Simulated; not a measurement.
The calculation used DFT PBE, scalar-relativistic, plane waves, PAW. All cells share a 420 eV cutoff and Γ-centred k meshes spaced at most about 0.3 Å⁻¹ (about 0.25 or finer for metals, 2π included). No spin polarisation in the final relaxations.

Temperature and zero-point effects are left out.

Two forms of LaF4 were relaxed alike.

1.

```yaml
crystal:
  lattice:
    - [-2.81541, 2.81541, 2.01588]
    - [2.81541, -2.81541, 2.01588]
    - [2.81541, 2.81541, -2.01588]
  atoms:
    - { symbol: La, position: [0.00000, 0.00000, 0.00000] }
    - { symbol: F, position: [0.38921, 0.21848, 0.60769] }
    - { symbol: F, position: [0.21848, 0.61079, 0.82927] }
    - { symbol: F, position: [0.61079, 0.78152, 0.39231] }
    - { symbol: F, position: [0.78152, 0.38921, 0.17073] }
```

2.

```yaml
crystal:
  lattice:
    - [0.00000, 3.57068, 5.01432]
    - [2.11840, 0.00000, 5.01432]
    - [2.11840, 3.57068, 0.00000]
  atoms:
    - { symbol: La, position: [0.50000, 0.50000, 0.50000] }
    - { symbol: F, position: [0.00000, 0.50000, 0.50000] }
    - { symbol: F, position: [0.50000, 0.00000, 0.00000] }
    - { symbol: F, position: [0.83602, 0.16398, 0.83602] }
    - { symbol: F, position: [0.16398, 0.83602, 0.16398] }
```

**Question.** Which form is favoured at zero pressure, and by what margin per atom?

**Answer.** Cell 1 is lower, by 112 meV/atom. Cell 1 has space group I4/m (No. 87), 12.8 Å³/atom and no gap on its mesh; cell 2 has space group Fmmm (No. 69), 15.2 Å³/atom and no gap. Counting F atoms around La (those within 1.25 times the shortest such distance or 1.15 times the sum of covalent radii), cell 1 has La 12 and cell 2 has La 6. The denser one is the lower, and pressure would at first widen the difference. In cell 1, La is surrounded by 12 F at 2.51–2.64 Å; F has 2 F at 2.41 Å, 3 La at 2.51–2.64 Å, 2 F at 2.58 Å and 5 F at 2.76–2.81 Å. In cell 2, La has 6 F at 2.40–2.42 Å; F on a site of symmetry 2/m is surrounded by 2 F at 2.12 Å and 2 F at 2.58 Å (long contacts); F on a site of symmetry m2m has 5 F at 2.34–2.58 Å and 3 La at 2.40–2.42 Å. Both come from invented guesses. A third cell relaxed alike, in Im-3m, lies 58 meV/atom below the lower of the two.

In I4/m, Fmmm an odd number of electrons in the primitive cell allows no gap without spin; a larger cell or a magnetic state could open one. A magnetic state wasn't ruled out in cells without spin, among them I4/m. Cells relaxed within their symmetry can be saddle points.

Timing: 3 of the runs behind this (PBE cell relaxation; inputs of 5 atoms) took 14 s to 3.2 min of wall time each, on one thread of Arm Neoverse V2. Launch command: `dft run input.yaml --threads 1 --pin off --max-ram 2560MiB --backend cpu --events-out ev --progress --plain --runs-dir out`. The hosts were shared with other jobs. The program was a development build.
